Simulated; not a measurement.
A generator proposed this cell of Sr₂VAuC₆N₆.

Space group Fm-3m (No. 225). a = 10.189 Å, b = 10.189 Å, c = 10.189 Å, α = 90.00°, β = 90.00°, γ = 90.00°
```
atom  site  symmetry       x       y       z
  Sr    8c      -43m  0.2500  0.7500  0.7500
   V    4a      m-3m  0.0000  0.0000  0.0000
   C   24e      4m.m  0.1881  0.0000  0.0000
  Au    4b      m-3m  0.5000  0.0000  0.0000
   N   24e      4m.m  0.3030  0.0000  0.0000
```

Computed with an electronic-structure code, DFT PBE, scalar-relativistic, plane waves, PAW. Settings: cutoff 420 eV, Γ-centred mesh 4×4×4 on the computed 16-atom cell, Gaussian smearing of 0.10 eV; collinear spin from starting moments 0.0 0.0 2.0 0.0 0.0 0.0 0.0 0.0 0.0 0.0 0.0 0.0 0.0 0.0 0.0 0.0 μB.

Energies over the elements count from the elements' standard structures at the same level (N₂ as a molecule), with no fitted energy shifts.

Problem. Estimate its pressure, forces and energy as it stands.

Solution. The pressure is 13.4 GPa (it wants to expand), the largest force is 2.73 eV/Å, and the energy is +0.60 eV/atom against the elements. The shortest distance is 1.17 Å.

Problem. How much does it gain on relaxing, and where does it end?

Solution. Relaxing gains about 0.19 eV/atom (the start's value is from the coarse mesh, so the gain is rough) in 14 ionic steps and ends at +0.41 eV/atom on the finer mesh. The symmetry stays Fm-3m (No. 225). The volume per atom grows by 36.2 %, from 16.5 to 22.5 Å³. The shortest distance goes from 1.17 Å (C–N) to 1.18 Å (C–N). Conventional cell: a = 11.294 Å. Sr is surrounded by 12 N at 4.01 Å and 12 C at 4.07 Å (long against covalent radii, as for large ions); V is surrounded by 6 C at 2.06 Å; around C lie 1 N at 1.18 Å, 1 V at 2.06 Å, 4 C at 2.91 Å, 1 Au at 3.59 Å, 4 N at 3.84 Å and 4 Sr at 4.07 Å; Au has 6 N at 2.41 Å; around N lie 1 C at 1.18 Å, 1 Au at 2.41 Å, 1 V at 3.24 Å, 4 N at 3.41 Å, 4 C at 3.84 Å and 4 Sr at 4.01 Å.

The last run used collinear spin, a 6×6×6 mesh for its 16-atom cell and Gaussian smearing of 0.10 eV. Spin–orbit coupling, which can matter for Au, is left out. No Hubbard U is applied to the open shell of V. The reference form of C is held partly by dispersion forces, which this level lacks. The magnetic state reached may not be the lowest. The relaxation can't lower the symmetry of the start. A structure relaxed within its symmetry needn't be a true minimum.

Wall time of the runs with 16 atoms in the input, where recorded: PBE single point, 39 s; PBE cell relaxation (2 runs), 4.2 to 6.4 min each. They ran on one thread of Intel Xeon Platinum 8259CL (Skylake/Cascade Lake). Launch command: `dft run input.yaml --threads 1 --pin off --max-ram 2560MiB --backend cpu --events-out ev --progress --plain --runs-dir out`. Each time covers all that its run computed. The hosts were shared with other jobs. The program was a development build.
